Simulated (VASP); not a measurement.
Crystal: HfTaN3.

```
CELL_PARAMETERS angstrom
1.49202 -5.05845 0.04892
1.53901 5.07295 -0.02333
0.06189 -0.05394 7.40316
ATOMIC_POSITIONS crystal
Hf 0.79688 0.25385 0.74013
Hf 0.25822 0.74853 0.26361
Ta 0.44200 0.46112 0.48317
Ta 0.60123 0.57690 0.98121
N 0.42776 0.60350 0.75247
N 0.64692 0.47195 0.24188
N 0.15310 0.87129 0.59643
N 0.15236 0.83948 0.92265
N 0.82529 0.13014 0.06255
N 0.83793 0.09572 0.46305
```

The cell was built by a generator and needn't be a form met in nature.

* Program: VASP 6.6.1
* Task: relaxation of cell and atoms
* Functional: PBE
* Potentials or basis: VASP PAW PBE potentials, release 64 (Hf_pv, Ta_pv, N)
* Cutoff: 520 eV
* k mesh: 8 × 8 × 3
* Occupations: gaussian, width 0.15 eV
* Spin: no spin polarisation

At the start: pressure 1.4 GPa; volume 11.37 Å³/atom.

**Question.** How do energy, volume and symmetry change on relaxing?

**Answer.** Over 21 steps the energy falls by 281.4 meV/atom and the volume is 11.21 Å³/atom (-1.4 %); space group C222_1 (No. 20, to 0.05 Å).

Step by step:
| step | energy change (eV) | largest force (eV/Å) | pressure (GPa) | volume (Å³) |
| --- | --- | --- | --- | --- |
| 1 | 0.0000 | 7.9975 | 1.42 | 113.65 |
| 2 | -1.2971 | 7.0418 | -3.42 | 115.17 |
| 3 | -2.0296 | 1.8838 | -5.72 | 114.61 |
| 4 | -2.4424 | 1.9561 | 11.22 | 108.69 |
| 5 | -2.4949 | 1.6255 | 6.50 | 110.10 |
| 6 | -2.6753 | 1.3891 | -2.79 | 113.37 |
| 7 | -2.7260 | 0.6726 | -0.26 | 112.30 |
| 8 | -2.7908 | 0.3749 | -1.41 | 112.58 |
| 9 | -2.7908 | 0.3850 | -1.41 | 112.58 |
| 10 | -2.8016 | 0.2131 | 2.03 | 111.34 |
| 11 | -2.8038 | 0.1907 | 1.03 | 111.69 |
| 12 | -2.8097 | 0.2172 | -0.27 | 112.14 |
| 13 | -2.8098 | 0.1815 | -0.14 | 112.08 |
| 14 | -2.8127 | 0.0679 | -0.16 | 112.12 |
| 15 | -2.8128 | 0.0888 | -0.16 | 112.13 |
| 16 | -2.8136 | 0.0486 | 0.23 | 111.99 |
| 17 | -2.8136 | 0.0486 | 0.24 | 111.99 |
| 18 | -2.8140 | 0.0326 | -0.17 | 112.14 |
| 19 | -2.8140 | 0.0356 | -0.12 | 112.12 |
| 20 | -2.8141 | 0.0320 | 0.00 | 112.06 |
| 21 | -2.8141 | 0.0289 | 0.01 | 112.06 |

Final structure:
```
Hf Ta N
1.0
     1.53017   -4.95433    0.00191
     1.52834    4.95443   -0.00246
     0.00118   -0.00315    7.39549
Hf Ta N
2 2 6
Direct
  0.77220 0.24676 0.75044
  0.25556 0.76322 0.25119
  0.44740 0.43846 0.50070
  0.58247 0.57351 0.00062
  0.42194 0.59691 0.75076
  0.60581 0.41312 0.25060
  0.15022 0.86267 0.57159
  0.15623 0.86887 0.92875
  0.87830 0.14769 0.07279
  0.87156 0.14126 0.42972
```

Cost: the PBE cell relaxation behind this (10 atoms in its input) needed 8.9 min of wall time on 4 MPI ranks of Intel Xeon 6975P-C (Granite Rapids). Command: `mpirun -np 4 vasp_std > vasp.out`. The host was shared, so the time is rough.
